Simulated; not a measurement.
Suppose CsCaPdC₆N₆ takes space group F-43m (No. 216), with Cs on 4c; Ca on 4a; Pd on 4b; C on 24f; N on 24f. Recipe of this trial structure of CsCaPdC₆N₆: cyanide-bridged rock-salt net of two metals, 1 guest cations a cell.

Level of theory: DFT PBE, scalar-relativistic, plane waves, PAW. Cutoff 420 eV, Γ-centred mesh, Gaussian smearing, collinear spin.

Energies over the elements count from the elements' standard structures at the same level (N₂ as a molecule), with no fitted energy shifts.

Q: Which cell and coordinates does it relax to?

A:

Space group F-43m (No. 216). a = 11.653 Å, b = 11.653 Å, c = 11.653 Å, α = 90.00°, β = 90.00°, γ = 90.00°
| atom | site | symmetry | x | y | z |
| --- | --- | --- | --- | --- | --- |
| Cs | 4c | -43m | 0.2500 | 0.2500 | 0.2500 |
| Ca | 4a | -43m | 0.0000 | 0.0000 | 0.0000 |
| Pd | 4b | -43m | 0.5000 | 0.0000 | 0.0000 |
| C | 24f | 2.mm | 0.2212 | 0.0000 | 0.0000 |
| N | 24f | 2.mm | 0.3215 | 0.0000 | 0.0000 |

Cs has 12 C at 4.13 Å and 12 N at 4.20 Å; around Ca lie 6 C at 2.58 Å; Pd is surrounded by 6 N at 2.08 Å; C is surrounded by 1 N at 1.17 Å, 1 Ca at 2.58 Å, 1 Pd at 3.25 Å, 4 C at 3.64 Å, 4 N at 3.86 Å and 2 Cs at 4.13 Å; N has 1 C at 1.17 Å, 1 Pd at 2.08 Å, 4 N at 2.94 Å, 1 Ca at 3.75 Å, 4 C at 3.86 Å, 1 N at 4.16 Å and 2 Cs at 4.20 Å. Another local minimum with the same sites may exist.

Q: And its energy and gap?

A: The energy over the elements is +0.28 eV/atom and the gap on the 6×6×6 mesh of the 15-atom cell is 0 eV (a metal). The net moment per atom is 0.07 μB and the moment by site is Pd 0.6 μB. The separate elements lie lower, so it is unstable against them.

The last run used collinear spin and Gaussian smearing of 0.10 eV. The reference form of C is held partly by dispersion forces, which this level lacks. The magnetic state reached may not be the lowest. A structure relaxed within its symmetry needn't be a true minimum. Site moments count only spheres around the atoms; the net moment includes the space between them.

Wall time of the runs with 15 atoms in the input, where recorded: PBE single point, 16 s; PBE cell relaxation (2 runs), 94 s to 2.4 min each. They ran on one thread of AMD EPYC 9R45 (Zen 5). Launch command: `dft run input.yaml --threads 1 --pin off --max-ram 2560MiB --backend cpu --events-out ev --progress --plain --runs-dir out`. This isn't a like-for-like benchmark. The hosts were shared, so the times are rough. The program was a development build.
